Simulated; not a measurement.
Here is a calculation.

File input.yaml:

```yaml
crystal:
  lattice:
    - [0.0, 3.05006681, 3.05006681]
    - [3.05006681, 0.0, 3.05006681]
    - [3.05006681, 3.05006681, 0.0]
  atoms:
    - { symbol: Ti, position: [0.5, 0.5, 0.5] }
    - { symbol: Te, position: [0.0, 0.0, 0.0] }
hamiltonian:
  xc: pbe
  pseudopotentials: { kind: paw }
  hubbard: { sites: [{ species: Ti, l: d, u_eff: 5.0 }] }
kpoints:
  mp_grid: { grid: [8, 8, 8] }
scf:
  occupations: { method: fermi_dirac, width: 0.05 }
output:
  forces: true
  stress: true
  eigenvalues: true
```

Potentials or basis: built-in PAW.

The run is started by

```console
$ dft run input.yaml --threads 2 --pin off --max-ram 5632MiB --backend cpu --events-out ev --progress --plain --runs-dir out
```

Q: Estimate the band gap on the k mesh.

A: None (metal or under the smearing width).

Q: Predict the pressure.

A: -6.7 GPa.

Eigenvalues of the final occupation matrices:
```
  site  spin  trace               eigenvalues
site 1     1   1.33  0.13 0.13 0.36 0.36 0.36
```

Caveat: U without spin polarisation on a metal has little footing; the U is typed as a test and isn't derived for this compound. The run has no spin-orbit coupling, so splittings on Te are missing.

Time and hardware: the PBE+U single point behind this (2 atoms in its input) took 2 s of wall time on 2 threads of Arm Neoverse V2, with a peak memory of 0.35 GiB. The host was shared, and the program was a development build.
